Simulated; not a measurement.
## LaPd₃ (AuCu3-type structure)

Method: PBE, scalar-relativistic; no spin polarisation; PAW, 420 eV, 8×8×8 k-mesh, Gaussian smearing of 0.05 eV; PAW files: the program's generated set soft_2.

```
La Pd
1.0
     4.22977    0.00000    0.00000
     0.00000    4.22977    0.00000
     0.00000    0.00000    4.22977
La Pd
1 3
Direct
  0.00000 0.00000 0.00000
  0.00000 0.50000 0.50000
  0.50000 0.50000 0.00000
  0.50000 0.00000 0.50000
```

The start was a prototype's sites filled with these elements; the Crystallography Open Database holds the compound in this structure.

Cell and atoms are those of this level's equilibrium.

The cell has space group Pm-3m (read at 0.01 Å). In it the stress is 0.00, 0.00, 0.00, 0.00, 0.00, 0.00 GPa and the largest force component 0.000 eV/Å. Each change below starts from this cell, without further relaxation. Stress is in GPa, positive in compression, in the order xx, yy, zz, yz, xz, xy; energies are counted from the cell above and are free energies with the smearing's entropy, which match forces and stress in a metal.

Problem. What happens when atom 3 (Pd) is moved by 0.12 Å along x?

Solution. The energy changes by 34.8 meV per cell, and the force on it along the shift is -0.585 eV/Å (−F/u = 4.87 eV/Å²). Stress: 0.37, 0.25, 0.29, 0.00, 0.00, 0.00.
```
atom  Fx (eV/Å)     Fy     Fz
 La1      0.334  0.000  0.000
 Pd2      0.209  0.000  0.000
 Pd3     -0.585  0.000  0.000
 Pd4      0.042  0.000  0.000
```
In a harmonic crystal the energy would rise by −½F·u = ½ × 4.87 × 0.12² eV = 35.1 meV, which matches.

Problem. What happens when atom 2 (Pd) is moved by 0.12 Å along z?

Solution. The energy changes by 34.8 meV per cell, and the force on it along the shift is -0.585 eV/Å (−F/u = 4.87 eV/Å²). Stress: 0.29, 0.25, 0.37, 0.00, 0.00, 0.00.
```
atom  Fx (eV/Å)     Fy      Fz
 La1      0.000  0.000   0.334
 Pd2      0.000  0.000  -0.585
 Pd3      0.000  0.000   0.209
 Pd4      0.000  0.000   0.042
```
In a harmonic crystal the energy would rise by −½F·u = ½ × 4.87 × 0.12² eV = 35.1 meV, which matches.

Problem. What stress follows from an engineering strain of 1 % in xy, atoms carried along?

Solution. 0.02, 0.02, 0.00, 0.00, 0.00, -0.48 GPa; the energy changes by 1.2 meV per cell.
The change of the stress over the strain gives a clamped-atom stiffness of about 48 GPa for this component.
In a harmonic crystal the energy would rise by V(½Cε² − σ₀ε), with σ₀ the stress of the unstrained cell, = 1.1 meV, which matches.

Problem. A single strain component, atoms carried along, gave the stress 0.07, 0.07, 0.00, 0.00, 0.00, 0.97. Which component, and about how large?

Solution. An engineering strain of -2 % in xy; the energy changes by 4.6 meV per cell.

Problem. All atoms and the cell are disturbed at random:
```
CELL_PARAMETERS angstrom
4.27393 0.02506 0.01598
0.02506 4.15589 0.01338
0.01598 0.01338 4.23614
ATOMIC_POSITIONS crystal
La 0.99073 0.00330 0.01181
Pd 0.99606 0.49055 0.49302
Pd 0.52885 0.52765 0.00344
Pd 0.48435 0.97851 0.49173
```
Give the energy change, the stress and the forces.

Solution. 160.5 meV per cell; stress 0.75, 3.40, 1.89, 0.12, -0.08, -0.39 GPa.
```tsv
atom	Fx (eV/Å)	Fy	Fz
La1	0.404	0.141	-0.449
Pd2	0.142	0.134	0.299
Pd3	-0.735	-0.751	-0.185
Pd4	0.190	0.476	0.334
```

Problem. All atoms and the cell are disturbed at random:
```
CELL_PARAMETERS angstrom
4.22428 0.01646 0.02222
0.01646 4.17294 0.03226
0.02222 0.03226 4.21282
ATOMIC_POSITIONS crystal
La 0.00562 0.99344 0.99624
Pd 0.99617 0.50507 0.46833
Pd 0.50083 0.49673 0.02733
Pd 0.49738 0.00476 0.50810
```
Give the energy change, the stress and the forces.

Solution. 117.2 meV per cell; stress 3.01, 3.27, 3.32, -1.08, -0.43, -0.39 GPa.
| atom | Fx (eV/Å) | Fy | Fz |
| --- | --- | --- | --- |
| La1 | -0.152 | 0.214 | -0.257 |
| Pd2 | 0.004 | -0.180 | 0.913 |
| Pd3 | 0.053 | 0.052 | -0.631 |
| Pd4 | 0.095 | -0.086 | -0.025 |

For elements this heavy, spin–orbit coupling would shift levels and gaps; it isn't included here.

The restoring force on a displaced Pd atom comes mainly from neighbours whose bonds are stretched or compressed. For the shift of atom 3 along x, La takes up 0.334 eV/Å and Pd2 0.209 eV/Å, whereas Pd4, whose nearest-neighbour contacts lie perpendicular to the shift, takes up only 0.042 eV/Å. La and Pd2 offer equally many nearest contacts of equal length and equivalent inclination, so the La–Pd interaction appears the stiffer one. This probably reflects the large La atom pressed into a close-packed framework, together with La 5d–Pd 4d hybridisation and charge transfer towards Pd; the forces alone can't separate these contributions.

Every atom sits on an inversion centre, which a homogeneous strain preserves. Shear therefore induces no internal displacement to first order, and the clamped-atom value of 48 GPa is also the relaxed shear constant. The positive energy changes show resistance to the distortions tested, but leave open whether phonons that enlarge the cell are stable.

Cost: 7 timed runs behind this (PBE single point; inputs of 4 atoms) took 14 to 71 s of wall time each (median 35 s), on 2 threads of Arm Neoverse N1. Launch command: `dft run input.yaml --threads 2 --pin off --max-ram 2662MiB --backend cpu --events-out ev --progress --plain --runs-dir out`. The hosts were shared, so the times are rough. The program was a development build.
